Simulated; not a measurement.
Theory: DFT PBE, scalar-relativistic, plane waves, PAW. Settings: cutoff 420 eV, Γ-centred meshes spaced at most about 0.3 Å⁻¹, and about 0.25 Å⁻¹ or finer for metals (2π included), Gaussian smearing. No spin polarisation.

Each guess is relaxed in cell and atoms at zero pressure, on a coarse mesh first where it starts far from rest and then on a converged one. The steps can't lower the symmetry of the start, but it can rise. Energies are static (0 K, no zero-point motion).

Two unrelaxed guesses for InPtCl3:

A.

```
In Pt Cl
1.0
     4.93931    0.00000    0.00000
     0.00000    4.93931    0.00000
     0.00000    0.00000    4.93931
In Pt Cl
1 1 3
Cartesian
  2.4697 2.4697 2.4697
  0.0000 0.0000 0.0000
  2.4697 2.4697 0.0000
  0.0000 2.4697 2.4697
  2.4697 0.0000 2.4697
```

B.

```
In Pt Cl
1.0
     4.69444    0.00000    0.00000
     0.00000    4.69444    0.00000
     0.00000    0.00000    4.69444
In Pt Cl
1 1 3
Direct
  0.50000 0.50000 0.50000
  0.00000 0.00000 0.00000
  0.00000 0.00000 0.50000
  0.00000 0.50000 0.00000
  0.50000 0.00000 0.00000
```

Question: Where do they end, and which end is lower?

Answer: B ends lower, by 0.68 eV/atom. A: Pm-3m at 24.1 Å³/atom → Pm-3m (cubic perovskite type) at 27.1 Å³/atom; B: Pm-3m at 20.7 Å³/atom → Pm-3m (cubic perovskite type) at 24.6 Å³/atom. Counting Cl atoms around In and Pt (those within 1.25 times the shortest such distance or 1.15 times the sum of covalent radii; the shortest distance is added where it is long for a bond), the end of A has In 6, Pt 12 from 3.6 Å and the end of B has In 12 from 3.5 Å, Pt 6. End of A. Conventional cell: a = 5.134 Å. In has 6 Cl at 2.57 Å; Pt has 12 Cl at 3.63 Å (long contacts); around Cl lie 2 In at 2.57 Å, 4 Pt at 3.63 Å and 8 Cl at 3.63 Å. End of B. Conventional cell: a = 4.972 Å. Around In lie 12 Cl at 3.52 Å (long contacts); around Pt lie 6 Cl at 2.49 Å; around Cl lie 2 Pt at 2.49 Å, 4 In at 3.52 Å and 8 Cl at 3.52 Å.

Ends held by symmetry can be saddle points. These runs have no spin–orbit coupling, which can matter for Pt.
